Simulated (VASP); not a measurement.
MgSe:

```
CELL_PARAMETERS angstrom
0.00000 2.73627 2.63749
2.73627 0.00000 2.63749
2.73627 2.73627 0.00000
ATOMIC_POSITIONS crystal
Mg 0.00000 0.00000 0.00000
Se 0.50000 0.50000 0.50000
```

The cell was built by a generator and needn't be a form met in nature.

The cell isn't the ideal one: uniaxial_z strain -3.6%.

Base run:

| Quantity | Value |
| --- | --- |
| Program | VASP 6.6.1 |
| Functional | r2SCAN |
| Potentials or basis | VASP PAW PBE potentials, release 64 (Mg, Se) |
| Cutoff | 520 eV |
| k mesh | 8 × 8 × 8 |
| Occupations | gaussian, width 0.01 eV |
| Spin | no spin polarisation |

Its results: band gap on the k mesh 2.33 eV, indirect (least direct gap 3.62 eV); pressure 2.5 GPa.

Task: The run is repeated on the same cell with these changes: functional from r2SCAN to PBE; occupations from gaussian, width 0.01 eV to fermi-dirac, width 0.02 eV. What comes out?

Result: Band gap on the k mesh 1.68 eV, indirect (least direct gap 2.71 eV); pressure 3.9 GPa.

Caveats: the PAW data sets were made with another functional, which shifts forces and pressure a little (some runs).

A k mesh can miss the band edges.

Wall time of the runs with 2 atoms in the input: PBE single point, 29 s; r2SCAN single point, 2.4 min. They ran on one MPI rank of Intel Xeon Platinum 8375C (Ice Lake). Launch command: `mpirun -np 1 vasp_std > vasp.out`. The times give a sense of scale, and aren't a controlled comparison. The hosts were shared with other jobs.
